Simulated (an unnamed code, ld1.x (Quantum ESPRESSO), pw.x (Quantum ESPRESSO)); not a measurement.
**Equation-of-state test of one TM potential (La (Z = 57))**

ld1.x (Quantum ESPRESSO) 7.5 input, shortened:

```
&input
   title='La', zed=57., rel=1, dft='PBE', iswitch=3,
   config='[Xe] 4f0 5d1 6s2 6p0'
 /
 &inputp
   pseudotype=2, tm=.true., lloc=0,
   nlcc=.true., new_core_ps=.true.
 /
4
6P  2  1   0.00   0.00  3.90  3.90  0.0
5D  3  2   1.00   0.00  2.70  2.70  0.0
4F  4  3   0.00   0.00  2.00  2.00  0.0
6S  1  0   2.00   0.00  3.95  3.95  0.0
 &test
   configts(1)='4f0 5d1 6s2 6p0'
 /
```

Atomic tests: cutoffs needed: 10 Ry and 12 Ry (the cutoffs (Ry, on a coarse ladder) from which the occupation-weighted sum of valence levels, in a spherical-Bessel basis at the reference potential, stays within 10 and 1 mRy of its value at 400 Ry) The cutoffs count occupied waves only; the empty 4f level needs 90 Ry at the loose tolerance.; ghost test: no extra level below or beside the all-electron valence levels (p, d, f, s tested) (spherical-Bessel basis up to 400 Ry, 20 bohr box); configuration tests: 1 of 7 tests not solved or not reliable.

Crystal test: bcc La in pw.x 7.5, no spin, 11³ k-points, Fermi–Dirac smearing 0.01 Ry, cutoffs 50/200 Ry. The lattice is a test structure that the element need not adopt, and mesh and smearing are coarse.

pw.x input:

```
&control
  calculation='scf', prefix='x', pseudo_dir='./', outdir='./tmp', tstress=.true., disk_io='none'
/
&system
  ibrav=0, nat=1, ntyp=1, ecutwfc=50, ecutrho=200, nbnd=8,
  occupations='smearing', smearing='fd', degauss=0.01
/
&electrons
  conv_thr=1e-09, mixing_beta=0.4, electron_maxstep=70
/
ATOMIC_SPECIES
La 1.0 La.UPF
CELL_PARAMETERS angstrom
  -2.11439468 2.11439468 2.11439468
  2.11439468 -2.11439468 2.11439468
  2.11439468 2.11439468 -2.11439468
ATOMIC_POSITIONS crystal
La 0.0000 0.0000 0.0000
K_POINTS automatic
11 11 11 0 0 0
```

```bash
pw.x < La.scf.in > La.scf.out
```

**Question.** How does the run end?

**Answer.** It converges; the pressure is 3.64 GPa against 0.21 GPa from all-electron LAPW. The largest radius (3.95 bohr) exceeds half the bond length (3.46 bohr), so the spheres overlap, which is one possible source of error among others. This is a poor potential for the solid. Atomic configuration tests: 1 of 7 tests not solved or not reliable. The log shows:

```
     Exchange-correlation= PBE
     number of k points=    56  Fermi-Dirac smearing, width (Ry)=  0.0100
     iteration #  1     ecut=    50.00 Ry     beta= 0.40
     c_bands:  1 eigenvalues not converged
     c_bands:  1 eigenvalues not converged
     c_bands:  1 eigenvalues not converged
     total energy              =     -12.25770462 Ry
     estimated scf accuracy    <       0.00072053 Ry
     iteration #  2     ecut=    50.00 Ry     beta= 0.40
     total energy              =     -12.25781455 Ry
     estimated scf accuracy    <       0.00027017 Ry
     iteration #  3     ecut=    50.00 Ry     beta= 0.40
     c_bands:  1 eigenvalues not converged
     [... 1 repeated lines left out ...]
     total energy              =     -12.25782786 Ry
     estimated scf accuracy    <       0.00000400 Ry
     iteration #  4     ecut=    50.00 Ry     beta= 0.40
     [... 9 repeated lines left out ...]
     total energy              =     -12.25782947 Ry
     estimated scf accuracy    <       0.00000011 Ry
     iteration #  5     ecut=    50.00 Ry     beta= 0.40
     [... 4 repeated lines left out ...]
     total energy              =     -12.25782988 Ry
     estimated scf accuracy    <          1.8E-09 Ry
     iteration #  6     ecut=    50.00 Ry     beta= 0.40
     [... 1 repeated lines left out ...]
     the Fermi energy is     5.0095 ev
!    total energy              =     -12.25782988 Ry
     estimated scf accuracy    <          9.7E-10 Ry
     smearing contrib. (-TS)   =      -0.00918355 Ry
     The total energy is F=E-TS. E is the sum of the following terms:
     one-electron contribution =       2.98778070 Ry
     hartree contribution      =       0.00130172 Ry
     xc contribution           =     -11.13911013 Ry
     ewald contribution        =      -4.09861863 Ry
     convergence has been achieved in   6 iterations
          total   stress  (Ry/bohr**3)                   (kbar)     P=       36.41
     Message from routine punch:
     Nothing written, as per user request (disk_io='none')
```

One of the runs behind this took 2.5 s on one thread (processor not recorded).
